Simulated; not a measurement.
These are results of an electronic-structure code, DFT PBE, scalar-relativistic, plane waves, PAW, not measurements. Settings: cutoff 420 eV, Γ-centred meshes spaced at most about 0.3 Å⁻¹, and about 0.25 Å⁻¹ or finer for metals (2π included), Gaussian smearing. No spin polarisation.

All energies are static (0 K, no zero-point motion).

Problem. Which of these relaxed structures of SiF₇ is the lowest in energy?
1.

```
CELL_PARAMETERS angstrom
5.36233 0.00000 0.00000
-2.68117 4.64391 0.00000
0.00000 0.00000 6.81673
ATOMIC_POSITIONS crystal
Si 0.00000 0.00000 0.00000
F 0.66667 0.33333 0.60268
F 0.66667 0.33333 0.39732
F 0.30520 0.00573 0.00000
F 0.99427 0.29947 0.00000
F 0.70053 0.69480 0.00000
F 0.00000 0.00000 0.75225
F 0.00000 0.00000 0.24775
```

2.

```
CELL_PARAMETERS angstrom
1.81197 -4.98846 0.00000
1.81197 4.98846 0.00000
0.00000 0.00000 8.69859
ATOMIC_POSITIONS crystal
Si 0.00000 0.00000 0.00000
F 0.11720 0.88280 0.86469
F 0.88280 0.11720 0.86469
F 0.88280 0.11720 0.13531
F 0.11720 0.88280 0.13531
F 0.50000 0.50000 0.41936
F 0.50000 0.50000 0.58064
F 0.50000 0.50000 0.00000
```

3.

```
CELL_PARAMETERS angstrom
7.82928 0.00000 0.00000
0.00000 7.82928 0.00000
0.00000 0.00000 7.82928
ATOMIC_POSITIONS crystal
Si 0.50000 0.50000 0.50000
Si 0.00000 0.00000 0.00000
F 0.38370 0.38370 0.61630
F 0.38370 0.61630 0.38370
F 0.61630 0.61630 0.61630
F 0.61630 0.38370 0.38370
F 0.50000 0.09033 0.00000
F 0.50000 0.90968 0.00000
F 0.00000 0.50000 0.90968
F 0.00000 0.50000 0.09033
F 0.90968 0.00000 0.50000
F 0.09033 0.00000 0.50000
F 0.88375 0.88375 0.11625
F 0.11625 0.88375 0.88375
F 0.88375 0.11625 0.88375
F 0.11625 0.11625 0.11625
```

Solution. 3. The next of these, cell 1, lies 136 meV/atom higher. Forms: cell 3 P23; cell 1 P-6; cell 2 Cmmm. Counting F atoms around Si (those within 1.25 times the shortest such distance or 1.15 times the sum of covalent radii, 1.27 where that leaves under three; a plus sign parts nearer from farther groups): cell 3 has Si 4; cell 1 has Si 5; cell 2 has Si 4+2. Cell 3 holds F–F pairs (shortest 1.41 Å); cell 1 holds F–F pairs (shortest 1.40 Å); cell 2 holds F–F pairs (shortest 1.40 Å). All come from invented guesses.

The k mesh leaves some 4 meV/atom of noise in the energy of each metallic cell. Weakly bound directions are ill-defined at this level, which has no dispersion term (P23, P-6, Cmmm), and this can change margins and order among such cells. In P-6, Cmmm an odd number of electrons in the primitive cell allows no gap without spin; a larger cell or a magnetic state could open one. A magnetic state wasn't ruled out in cells without spin, among them P-6, Cmmm. Cells relaxed within their symmetry can be saddle points. Some structure types and database cells were kept out of the candidates from the start, so a known form may be missing.
